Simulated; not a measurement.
## Ionic part of the dielectric constant of WSO, mode by mode

The calculation used an electronic-structure code, DFT PBE+D3(BJ), scalar-relativistic, plane waves, PAW. Plane waves to 420 eV; Γ-centred k mesh 12×12×12; fixed occupations. No spin polarisation. Phonons by linear response, acoustic sum rule imposed.

It takes space group R3m (No. 160, trigonal). The conventional cell has a = 2.983 Å, b = 2.983 Å, c = 16.544 Å, α = 90.00°, β = 90.00°, γ = 120.00°. W (site symmetry 3m) is surrounded by 3 O at 2.09 Å and 3 S at 2.37 Å. Around S (site symmetry 3m) lie 3 W at 2.37 Å. Around O (site symmetry 3m) lie 3 W at 2.09 Å.

The cell was built by swapping an element in a database structure (itself possibly hypothetical) and relaxing; it need not be the stable form of this composition. Spin–orbit coupling is left out, which matters for heavy elements.

The primitive cell has V = 42.50 Å³ and ε∞,zz = 4.695. Each polar mode adds Δε = (4.92064×10⁷/V)·S/ν² along z, with S its oscillator strength in e²/amu, ν in cm⁻¹ and V in Å³.

Question: From these modes, find each Δε and ε0,zz.
```csv
ν (cm⁻¹),S_zz (e²/amu)
468.1,0.00657
610.4,0.07612
```

Answer:
| ν (cm⁻¹) | Δε |
| --- | --- |
| 468.1 | 0.03 |
| 610.4 | 0.24 |

The sum is 0.271, so ε0,zz = 4.97; the run's tensor has 4.97.

Question: Where do the longitudinal modes lie for a wave vector along z?

Answer: At 470, 626 cm⁻¹. The Lyddane–Sachs–Teller product Π(ν_LO/ν_TO)² = 1.06 matches ε0/ε∞ = 1.06.

Run time: the PBE+D3(BJ) phonon run behind this took 7.2 min of wall time on one thread (processor not recorded). The program was a development build.
